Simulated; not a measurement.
# YbIn5Co: Co vacancy

Computed with a plane-wave PAW code (scalar-relativistic, PAW set soft_2): PBEsol, no spin polarisation, 420 eV cutoff, k-mesh 4×3×4.

The relaxed host crystal (no gap at this level of theory):

```cif
data_structure
_symmetry_space_group_name_H-M 'P 1'
_symmetry_Int_Tables_number 1
_cell_length_a 4.4973
_cell_length_b 4.4973
_cell_length_c 7.3896
_cell_angle_alpha 90.000
_cell_angle_beta 90.000
_cell_angle_gamma 90.000
_cell_volume 149.46
loop_
_atom_site_label
_atom_site_type_symbol
_atom_site_fract_x
_atom_site_fract_y
_atom_site_fract_z
_atom_site_occupancy
Yb1 Yb 0.00000 0.00000 0.00000 1
Co1 Co 0.00000 0.00000 0.50000 1
In1 In 0.50000 0.50000 0.00000 1
In2 In 0.00000 0.50000 0.30499 1
In3 In 0.00000 0.50000 0.69501 1
In4 In 0.50000 0.00000 0.69501 1
In5 In 0.50000 0.00000 0.30499 1
```

Supercell of 21 atoms, rows of the matrix [[-1,1,0],[0,0,-1],[-1,-2,0]] times the cell vectors; Co vacancy at (0.000, 0.000, 0.500) in fractions of the cell above. Atoms are relaxed at the host's cell. The cell loses 1 of its 3 Co, so this is a heavily defective crystal.

Distances from the empty Co site (Å), by shell of the perfect crystal:

```csv
shell,perfect crystal,"relaxed, charge 0"
8 In,2.67,2.65
```

| charge | gap of the cell on the mesh (eV) |
| --- | --- |
| 0 | 0.00 |

Formation energy of the neutral defect: 0.45 eV, taking atoms from and to the elements' standard states (no corrections for gases), so it belongs to those chemical potentials alone.

Relaxed cell at charge 0:

```
YbIn5Co V_Co charge 0
1.0
    -4.4973    4.4973    0.0000
     0.0000    0.0000   -7.3896
    -4.4973   -8.9946    0.0000
Yb Co In
3 2 15
Direct
  0.6667 0.0000 0.3333
  0.9962 0.0000 0.9925
  0.3371 0.0000 0.6742
  0.0039 0.5000 0.0079
  0.3294 0.5000 0.6588
  0.1667 0.0000 0.3333
  0.5006 0.0000 0.0011
  0.8328 0.0000 0.6655
  0.8314 0.6968 0.1692
  0.1667 0.6932 0.8333
  0.5019 0.6968 0.4975
  0.8314 0.3032 0.1692
  0.1667 0.3068 0.8333
  0.5019 0.3032 0.4975
  0.9956 0.3032 0.4975
  0.3378 0.3032 0.1692
  0.6667 0.3068 0.8333
  0.9956 0.6968 0.4975
  0.3378 0.6968 0.1692
  0.6667 0.6932 0.8333
```

Caveats: 4f shell without a U, which puts 4f levels too near the Fermi level; a metal with Cr, Mn, Fe, Co or Ni was run without spin, and may be magnetic; small supercell, so energies and levels can be off by tenths of an eV; the atoms kept the symmetry of the start, so a distorted state could lie lower.

Wall time of the runs, where recorded: PBEsol single point (21 atoms), 6.3 s; PBEsol cell relaxation (7 atoms), 13 s; PBEsol relaxation (20 atoms), 27 s. They ran on 8 threads of Intel Xeon 6975P-C (Granite Rapids). Launch command: `dft run input.yaml --threads 8 --pin off --max-ram 14336MiB --backend cpu --events-out ev --progress --plain --runs-dir out`. This isn't a like-for-like benchmark. The machines were shared, so the times are rough. The program was a development build.
